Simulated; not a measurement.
Computed with DFT PBE, scalar-relativistic, plane waves, PAW. All cells share a 420 eV cutoff and Γ-centred k meshes spaced at most about 0.3 Å⁻¹ (about 0.25 or finer for metals, 2π included). Cells run with spin keep no moment; the others have no spin polarisation.

All energies are static (0 K, no zero-point motion).

Two forms of Ag3SnSe were relaxed alike.

A. Space group Pm-3m (No. 221), cubic, a = 5.077 Å. Ag has 2 Se at 2.54 Å, 4 Sn at 3.59 Å and 8 Ag at 3.59 Å; around Sn lie 12 Ag at 3.59 Å; around Se lie 6 Ag at 2.54 Å.

B. Space group Pm-3m (No. 221), cubic, a = 5.220 Å. Ag has 2 Sn at 2.61 Å, 4 Se at 3.69 Å and 8 Ag at 3.69 Å; around Sn lie 6 Ag at 2.61 Å; Se has 12 Ag at 3.69 Å.

Question: Which arrangement of the elements on these sites is preferred, and by what margin?

Answer: A is lower, by 0.34 eV/atom. The two share one framework of sites and differ in which element sits where. A has the antiperovskite type, space group Pm-3m (No. 221), 26.2 Å³/atom and no gap on its mesh; B has the antiperovskite type, space group Pm-3m (No. 221), 28.4 Å³/atom and no gap. Counting Ag or Sn atoms around Se (for each partner element, those within 1.25 times its shortest distance or 1.15 times the sum of covalent radii, where it is the nearest in units of that sum or under 1.3; the shortest distance is added where it exceeds 1.18 times the sum of covalent radii), A has Se 6 and B has Se 12 from 3.7 Å. The denser one is the lower, and pressure would at first widen the difference. Even the lower one lies +0.38 eV/atom against the reference forms of the elements (uncorrected), so neither is stable at this level. Both come from invented guesses. The lowest form computed isn't among them: it has space group P4mm (No. 99), 23.0 Å³/atom and lies 299 meV/atom below the best shown.

A magnetic state wasn't ruled out in cells without spin, among them Pm-3m at 26.2 Å³/atom. Cells relaxed within their symmetry can be saddle points.
